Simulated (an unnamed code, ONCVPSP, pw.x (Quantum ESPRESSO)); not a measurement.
Equation-of-state test of one ONCV potential (Ir)

| Item | Value |
| --- | --- |
| Element | Ir (Z = 77) |
| Generator | ONCVPSP 4.0.1.1 (patched build) |
| Type | optimised norm-conserving Vanderbilt (ONCV) |
| Functional | PBEsol |
| Relativity | scalar-relativistic |
| Frozen core | [Kr] 4d10 4f14 |
| Valence charge | 17 |
| Reference configuration | 5s2 5p6 5d7 6s2 |
| Partial waves | 5s+6s: rc 1.50 bohr, ncon 3, nbas 7, qcut 9.9 1/bohr, 2 projectors; 5p: rc 1.55 bohr, ncon 5, nbas 9, qcut 8.2 1/bohr, 2 projectors, debl 1.5 Ha; 5d: rc 1.50 bohr, ncon 4, nbas 9, qcut 7.2 1/bohr, 1 projector |
| Local potential | polynomial inside 1.00 bohr (lpopt 4, dvloc0 0 Ha) |
| Core correction | Teter function, fcfact 2.75, rcfact 1.45 |

In the p channel the program set the typed energies aside and used -2.011, 0.250 Ha.

Atomic tests: cutoffs needed: 33 Ha and 38 Ha (the cutoffs (Ha) at which the residual kinetic energy of the hardest occupied pseudo-wave falls to 1 and 0.1 mHa per electron); ghost test: no bound ghost flagged; GHOST(+) flagged for s at 214.7 eV; largest excitation error: -12 meV (all-electron minus pseudo) for 5s2 5p6 5d7 6s0, out of 4 test configurations.

Crystal test: diamond Ir in pw.x 7.5, no spin, 8³ k-points, Fermi–Dirac smearing 0.01 Ry, cutoffs 90/360 Ry. The reference is all-electron LAPW (unnamed code) with the same functional, mesh and smearing; V0 and B0 come from Birch–Murnaghan fits to the pressures at five volumes. Errors are pseudo minus all-electron; Δ is the rms difference of the E(V) curves that follow from these fits, minima aligned, over ±6 % about the mean V0. Mesh and smearing are coarse, so the numbers serve the comparison and aren't converged zero-temperature values; the lattice is a test structure that the element need not adopt.

| V (Å³/atom) | P all-electron (GPa) | P pseudo (GPa) |
| --- | --- | --- |
| 19.847 | 11.88 | 8.16 |
| 20.370 | 5.48 | 2.13 |
| 20.892 | -0.03 | -3.06 |
| 21.414 | -4.78 | -7.51 |
| 21.937 | -8.86 | -11.34 |

All-electron: a0 = 5.508 Å (V0 = 20.89 Å³/atom), B0 = 204.5 GPa.

Pseudopotential: mean pressure error (GPa): -3.06; a0 (Å): 5.480; a0 error (%): -0.50; B0 error (%): +1.4; Δ (meV/atom): 14.2.

**Question.** At the middle volume, how do free energy and pressure move when the wave cutoff is lowered (ecutrho kept at four times it)?

**Answer.**

```
cutoff (Ry)  shift of F (meV/atom)  shift of P (GPa)
         40                +4429.0           -107.22
         54                 +601.7            -27.32
         72                  +18.5             -1.14
```

The run at the middle volume (29 k-points, 8 iterations) took about 85 s on one core of a shared host (Neoverse-N1, 64 threads, 124 GiB, load 55).
